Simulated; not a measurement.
# Squeezing and shearing random alloy of the diamond Ge-Sn line, x = 0.2188 (64 atoms)

How stiff is random alloy of the diamond Ge-Sn line, x = 0.2188 (64 atoms)?

Program: an electronic-structure code. Level of theory: Kohn-Sham DFT, PBE, PAW (set soft_2), plane waves. Results are calculated unless marked as measured.

## Step 1: The starting structure

The cell holds 64 atoms: 14 Sn and 50 Ge. Its edges and angles: a = 11.910 Å, b = 11.910 Å, c = 11.910 Å, α = 90.0°, β = 90.0°, γ = 90.0°. It derives from Ge (diamond Ge-Sn) and Sn, repeated 2×2×2. Diamond Ge-Sn: 64 atoms, 14 of 64 Ge sites given to Sn at random, cell and internal coordinates interpolated linearly between the end members (Vegard's rule); not relaxed, displaced by a Gaussian of 0.02 Å. Lattice constants are starting values near those of PBE.

Limits known from the start: Sampling is at Γ alone.

## Step 2: Single point at the start

The forces at the start show how far the geometry lies from a minimum of this functional.

The input, input.yaml:

```yaml
crystal:
  lattice:
    - [11.90982, 0.0, 0.0]
    - [0.0, 11.90982, 0.0]
    - [0.0, 0.0, 11.90982]
  atoms:
    - { symbol: Sn, position: [0.00273, 0.99897, 0.99911] }
    - { symbol: Ge, position: [0.1232, 0.12645, 0.12114] }
    - { symbol: Sn, position: [0.00293, 0.24872, 0.25054] }
    - { symbol: Ge, position: [0.12458, 0.37746, 0.37154] }
    - { symbol: Ge, position: [0.24946, 0.99936, 0.2519] }
    - { symbol: Ge, position: [0.37315, 0.12471, 0.37353] }
    - { symbol: Ge, position: [0.25007, 0.25098, 0.99815] }
    - { symbol: Ge, position: [0.37692, 0.37651, 0.12584] }
    - { symbol: Sn, position: [0.00151, 0.99885, 0.49979] }
    - { symbol: Ge, position: [0.12343, 0.12455, 0.62589] }
    - { symbol: Ge, position: [0.99884, 0.24933, 0.74885] }
    - { symbol: Ge, position: [0.12358, 0.37387, 0.87498] }
    - { symbol: Ge, position: [0.24812, 0.00039, 0.75279] }
    - { symbol: Sn, position: [0.37625, 0.12468, 0.87351] }
    - { symbol: Ge, position: [0.24875, 0.25284, 0.50009] }
    - { symbol: Ge, position: [0.37393, 0.37532, 0.62853] }
    - { symbol: Ge, position: [0.0002, 0.50104, 0.0005] }
    - { symbol: Ge, position: [0.12441, 0.62308, 0.12441] }
    - { symbol: Ge, position: [0.99965, 0.75099, 0.25141] }
    - { symbol: Ge, position: [0.12656, 0.87548, 0.37649] }
    - { symbol: Sn, position: [0.24873, 0.5021, 0.25086] }
    - { symbol: Ge, position: [0.3745, 0.62582, 0.37487] }
    - { symbol: Ge, position: [0.2519, 0.75255, 0.00367] }
    - { symbol: Ge, position: [0.37265, 0.87257, 0.12415] }
    - { symbol: Sn, position: [0.00027, 0.50147, 0.50053] }
    - { symbol: Ge, position: [0.1216, 0.62449, 0.62639] }
    - { symbol: Ge, position: [0.00039, 0.75128, 0.74963] }
    - { symbol: Ge, position: [0.12466, 0.87531, 0.87569] }
    - { symbol: Ge, position: [0.25033, 0.5002, 0.74887] }
    - { symbol: Ge, position: [0.37563, 0.6252, 0.8769] }
    - { symbol: Ge, position: [0.25201, 0.75031, 0.49937] }
    - { symbol: Ge, position: [0.37393, 0.87571, 0.62513] }
    - { symbol: Ge, position: [0.49942, 7.0e-05, 0.99896] }
    - { symbol: Ge, position: [0.62617, 0.12425, 0.12706] }
    - { symbol: Ge, position: [0.50068, 0.251, 0.24816] }
    - { symbol: Ge, position: [0.62528, 0.37624, 0.3734] }
    - { symbol: Ge, position: [0.74955, 5.0e-05, 0.24769] }
    - { symbol: Ge, position: [0.87553, 0.12642, 0.37356] }
    - { symbol: Sn, position: [0.75059, 0.2478, 0.99994] }
    - { symbol: Sn, position: [0.87229, 0.37688, 0.12569] }
    - { symbol: Ge, position: [0.49996, 0.9987, 0.50214] }
    - { symbol: Ge, position: [0.6283, 0.12188, 0.62708] }
    - { symbol: Ge, position: [0.50273, 0.25057, 0.74799] }
    - { symbol: Sn, position: [0.62645, 0.3747, 0.87399] }
    - { symbol: Ge, position: [0.74793, 0.00092, 0.75133] }
    - { symbol: Ge, position: [0.87395, 0.12587, 0.87308] }
    - { symbol: Ge, position: [0.75135, 0.25008, 0.49969] }
    - { symbol: Sn, position: [0.87483, 0.37646, 0.62626] }
    - { symbol: Ge, position: [0.50089, 0.50023, 0.00013] }
    - { symbol: Sn, position: [0.62604, 0.62539, 0.12615] }
    - { symbol: Ge, position: [0.49948, 0.74591, 0.25174] }
    - { symbol: Ge, position: [0.62867, 0.87574, 0.37483] }
    - { symbol: Ge, position: [0.74977, 0.4998, 0.25003] }
    - { symbol: Ge, position: [0.87312, 0.62413, 0.37333] }
    - { symbol: Sn, position: [0.75042, 0.7495, 0.00083] }
    - { symbol: Ge, position: [0.87471, 0.87666, 0.12536] }
    - { symbol: Ge, position: [0.50368, 0.49682, 0.49891] }
    - { symbol: Ge, position: [0.62651, 0.62925, 0.62458] }
    - { symbol: Ge, position: [0.50007, 0.74962, 0.75224] }
    - { symbol: Ge, position: [0.62452, 0.87614, 0.87446] }
    - { symbol: Sn, position: [0.74786, 0.50053, 0.75084] }
    - { symbol: Ge, position: [0.87717, 0.62481, 0.87396] }
    - { symbol: Sn, position: [0.75095, 0.7504, 0.50047] }
    - { symbol: Ge, position: [0.87488, 0.87695, 0.62562] }
kpoints:
  mp_grid: { grid: [1, 1, 1] }
hamiltonian:
  xc: pbe
scf:
  occupations: { method: gaussian, width: 0.025 }
output:
  forces: true
```

Launch:

```bash
$ dft run input.yaml --threads 4 --pin off --max-ram 8192MiB --backend cpu --events-out ev --progress --plain --runs-dir out
```

Numbers of over 12 decimals in the logs are rounded to 6 here.

What it wrote:

```text
[...]
Pseudopotentials: kind: paw
Pseudopotential: Sn, paw, valence charge 14, recommended cutoff 420 eV (normal), Sn.paw
Pseudopotential: Ge, paw, valence charge 14, recommended cutoff 420 eV (normal), Ge.paw
[... 5 lines on functional and potentials left out ...]
Crystal: 64 atoms, lattice volume = 1689.334 Å³
Basis set: ecut = 420 eV, 33059 PW (Γ), exchange–correlation on 160×160×160 points (8 copies of the dense FFT grid, shifted against one another)
Bands: 512, of which v1, the nominal top of the filled ones, is band 448 counted from 1 (447 counted from 0)
Symmetry: 1 space group operations
Space group: P1 (ITA 1), of the structure as read, at distance tolerance 1.2e-4 Å
k-points: 1
[... 5 lines on functional and potentials left out ...]
Initial density: superposition of atomic densities (neutral atoms: chi_scale 0, normalization atom), corrected by the library's trained network
Initial wavefunctions: pseudopotential atomic-orbital guess
[...]
SCF iter   1: F=—  HF=-299074.841990 eV  |F-HF|=—  |Δ(HF+E_count)|=         —  Δρ=3.12e-3  dr2=2.49e-1  ethr=1.77e-3  ⟨swp⟩=6.0  Hψ=1915  notcnv=0
preconditioner: auto → LDOS  [insulator: Δε(μ)=0.072 eV  Ē_g=20.990 eV  σ=0.025 eV  W_gap=0.96  n_scr=436 (ndim 8)  ℏωp=27.0 eV  f_vac=0.093  D(μ)=11.72/eV (n_scr^D=32)  ε∞_Penn≈2.7  β→1.0]
[...]
SCF iter   8: F=—  HF=-299074.788019 eV  |F-HF|=—  |Δ(HF+E_count)|=   6.76e-7  Δρ=3.24e-6  dr2=4.38e-7  ethr=3.68e-10  ⟨swp⟩=2.0  Hψ=658  notcnv=0  defer=53
SCF iter   9: F=-299074.788019 eV  HF=-299074.788019 eV  |F-HF|=5.01e-9  |Δ(HF+E_count)|=   7.50e-8  Δρ=1.24e-6  dr2=3.92e-8  ethr=1.12e-11  ⟨swp⟩=4.0  Hψ=1541  notcnv=0
SCF 1 converged in 9 iterations: F = -299074.788019 eV  dr2 = 3.92e-8
[...]
SCF converged after 9 iterations
Free energy (F): -299074.788019 eV
Harris-Foulkes:  -299074.788019 eV  (|F-HF|=5.01e-9)
Internal energy: -299074.779636 eV  (E = F + TS)
E sigma→0 (E₀):  -299074.783827 eV
Entropy (-TS):   -0.008384 eV (-0.131 meV/atom)
Fermi energy:    7.692032 eV
--- Per-component energies (eV) ---
[...]
Σ components = -299074.788019   (vs F -299074.788019, Δ=0.00e0)
--- Forces (eV/Å), atoms counted from 1 ---
  atom   1  Sn    -0.51598203     0.17800286    -0.05500758
  atom   2  Ge     1.67032051    -0.04662356     0.19989638
  atom   3  Sn     0.41251542    -0.46795929     0.47515656
  atom   4  Ge     0.64350955    -0.73334816     1.10607723
[...]
atom  64  Ge    -0.06827905    -0.11012158     1.23899920
  max |Σ_I F_I| component: 3.06e-5 eV/Å
```

Run time: 20 s. Hardware: 4 threads of Arm Neoverse V2, shared host; peak memory 2.4 GiB; 79 s of CPU time.

The column dr2 measures how far the density is from self-consistency, as an energy; F and HF (Harris–Foulkes) agree once it is small.

The r.m.s. force at the start is 0.62 eV/Å.

## Step 3: Cell and atoms relaxed

The cell is relaxed with the atoms, since the starting lattice needn't suit this functional.

The input, input.yaml:

```yaml
crystal:
  lattice:
    - [11.90982, 0.0, 0.0]
    - [0.0, 11.90982, 0.0]
    - [0.0, 0.0, 11.90982]
  atoms:
    [... the 64 atom lines of step 2 ...]
kpoints:
  mp_grid: { grid: [1, 1, 1] }
hamiltonian:
  xc: pbe
scf:
  occupations: { method: gaussian, width: 0.025 }
output:
  forces: true
relax:
  f_tol: 0.05
  max_steps: 150
  cell: {}
```

What it wrote:

```text
[...]
Crystal: 64 atoms, lattice volume = 1689.334 Å³
Basis set: ecut = 420 eV, 33059 PW (Γ), exchange–correlation on 160×160×160 points (8 copies of the dense FFT grid, shifted against one another)
Bands: 538, of which v1, the nominal top of the filled ones, is band 448 counted from 1 (447 counted from 0)
Symmetry: 1 space group operations
[...]
k-points: 1
[...]
SCF iter   1: F=—  HF=-299074.841776 eV  |F-HF|=—  |Δ(HF+E_count)|=         —  Δρ=3.12e-3  dr2=2.49e-1  ethr=1.77e-3  ⟨swp⟩=6.0  Hψ=2012  notcnv=0
[...]
SCF iter   8: F=—  HF=-299074.788019 eV  |F-HF|=—  |Δ(HF+E_count)|=   6.69e-7  Δρ=3.23e-6  dr2=4.38e-7  ethr=3.66e-10  ⟨swp⟩=2.0  Hψ=658  notcnv=0  defer=79
SCF iter   9: F=-299074.788019 eV  HF=-299074.788019 eV  |F-HF|=6.29e-9  |Δ(HF+E_count)|=   7.25e-8  Δρ=1.23e-6  dr2=3.85e-8  ethr=1.12e-11  ⟨swp⟩=4.0  Hψ=1566  notcnv=0
SCF 1 converged in 9 iterations: F = -299074.788019 eV  dr2 = 3.85e-8
[...]
relax step   1: F+E_penalty+E_count = -299074.78801924 eV  Δ(F+E_penalty+E_count) = +0.000e0 eV  max|allowed force component| = 2.130e0 eV/Å  Δτ_max = 0.0000 Å  P = +3.157 GPa  Ω = 1689.334 Å³  (9 SCF iters, dr2 threshold 1.00e-7 eV, accepted)
[... from here on, the SCF cycles and remarks between the steps are left out ...]
relax step   2: F+E_penalty+E_count = -299079.04570466 eV  Δ(F+E_penalty+E_count) = -4.258e0 eV  max|allowed force component| = 4.412e-1 eV/Å  Δτ_max = 0.1947 Å  P = -0.501 GPa  Ω = 1775.085 Å³  energy of the carried Pulay correction = -1.472e-2 eV  (8 SCF iters, dr2 threshold 6.40e-6 eV, accepted)
relax step   3: F+E_penalty+E_count = -299078.76245523 eV  Δ(F+E_penalty+E_count) = +2.832e-1 eV  max|allowed force component| = 3.853e-1 eV/Å  Δτ_max = 0.2000 Å  P = +0.667 GPa  Ω = 1718.382 Å³  energy of the carried Pulay correction = -5.070e-3 eV  (10 SCF iters, dr2 threshold 6.40e-6 eV, rejected (line search))
relax step   4: F+E_penalty+E_count = -299079.45556569 eV  Δ(F+E_penalty+E_count) = -4.099e-1 eV  max|allowed force component| = 7.781e-2 eV/Å  Δτ_max = 0.0881 Å  P = +0.089 GPa  Ω = 1749.650 Å³  energy of the carried Pulay correction = -1.043e-2 eV  (15 SCF iters, accepted)
relax step   5: F+E_penalty+E_count = -299079.40299259 eV  Δ(F+E_penalty+E_count) = +5.257e-2 eV  max|allowed force component| = 1.630e-1 eV/Å  Δτ_max = 0.0391 Å  P = -0.057 GPa  Ω = 1751.509 Å³  energy of the carried Pulay correction = -1.075e-2 eV  (9 SCF iters, dr2 threshold 4.79e-7 eV, rejected (line search))
relax step   6: F+E_penalty+E_count = -299079.51501513 eV  Δ(F+E_penalty+E_count) = -5.945e-2 eV  max|allowed force component| = 2.744e-2 eV/Å  Δτ_max = 0.0161 Å  P = +0.013 GPa  Ω = 1751.095 Å³  energy of the carried Pulay correction = -1.068e-2 eV  (12 SCF iters, accepted)
relax step   7: F+E_penalty+E_count = -299079.45737628 eV  Δ(F+E_penalty+E_count) = +5.764e-2 eV  max|allowed force component| = 2.296e-1 eV/Å  Δτ_max = 0.0500 Å  P = +0.048 GPa  Ω = 1749.708 Å³  energy of the carried Pulay correction = -1.044e-2 eV  (9 SCF iters, dr2 threshold 4.64e-8 eV, rejected (line search))
relax step   8: F+E_penalty+E_count = -299079.51852645 eV  Δ(F+E_penalty+E_count) = -3.511e-3 eV  max|allowed force component| = 2.570e-2 eV/Å  Δτ_max = 0.0101 Å  P = -0.010 GPa  Ω = 1751.518 Å³  energy of the carried Pulay correction = -1.075e-2 eV  (12 SCF iters, accepted)
relax step   9: F+E_penalty+E_count = -299079.52799229 eV  Δ(F+E_penalty+E_count) = -9.466e-3 eV  max|allowed force component| = 2.572e-2 eV/Å  Δτ_max = 0.0000 Å  P = -0.009 GPa  Ω = 1751.518 Å³  stress off target by 3.08e-2 GPa  SCF on the basis re-selected at this cell (its energy is not comparable with the rows above)  (10 SCF iters)
basis re-selected at this cell: Δ(F+E_penalty+E_count) = -9.466e-3 eV, ΔP = +0.001 GPa vs the last step (what re-selecting the basis moved, of the pressure what is left beyond the Pulay correction that the steps carried, after the strain that the cell walked since its last selection, [...]
SCF converged after 10 iterations
Free energy (F): -299079.527992 eV
[...]
Internal energy: -299079.527992 eV  (E = F + TS)
E sigma→0 (E₀):  -299079.527992 eV
Fermi energy:    7.087734 eV
[...]
Σ components = -299079.527992   (vs F -299079.527992, Δ=0.00e0)
--- Forces (eV/Å), atoms counted from 1 ---
  atom   1  Sn    -0.01034531    -0.01727000     0.00279783
  atom   2  Ge     0.01328324     0.01372080     0.01023654
  atom   3  Sn    -0.01187996    -0.01003684    -0.00288651
  atom   4  Ge     0.01412863     0.01435981     0.00499303
[...]
atom  64  Ge     0.01215763     0.01769786    -0.00114615
  max |Σ_I F_I| component: 4.78e-7 eV/Å
--- Stress (GPa, compression-positive) ---
        0.001125       0.000438      -0.013814
        0.000438      -0.030032      -0.004520
       -0.013814      -0.004520       0.001216
  P = ⅓ Tr σ = -0.0092 GPa (-0.092 kbar)
--- Relaxed structure (8 steps of the walk, 5 accepted, 1 SCFs on fresh bases) ---
  F+E_penalty+E_count = -299079.52799229 eV   max|allowed force component| = 2.572e-2 eV/Å   (the final SCF, on the basis selected at the relaxed cell)
  cell:  # Å, volume = 1751.5178 Å³
    - [12.078126, 0.00237667, 0.214684]
    - [0.00237667, 12.015972, 0.00791984]
    - [0.214684, 0.00791984, 12.072399]
  atoms:
    - { symbol: Sn, position: [0.00609488, 1.000341, 0.999237] }
    - { symbol: Ge, position: [0.140465, 0.121514, 0.125970] }
    - { symbol: Sn, position: [0.0049043, 0.243716, 0.258401] }
    - { symbol: Ge, position: [0.138413, 0.365795, 0.382312] }
[...]
- { symbol: Ge, position: [0.874332, 0.871663, 0.637997] }
```

Elapsed: 3.9 min, on 4 threads; peak memory 2.6 GiB; 15 min of CPU time.

The relaxation converged after 8 steps, with a largest force component of 0.026 eV/Å.

(Part 1 of 3 ends here.)

[Logs are printed without paths, hosts, clocks, repeated set-up lines and the standing remarks that a program may print on its own settings, such as how far it seeks lower states.]

[Hosts, paths, dates, database ids (printed as entryN), source tags and the programs' standing remarks are cut or masked in the printed files.]
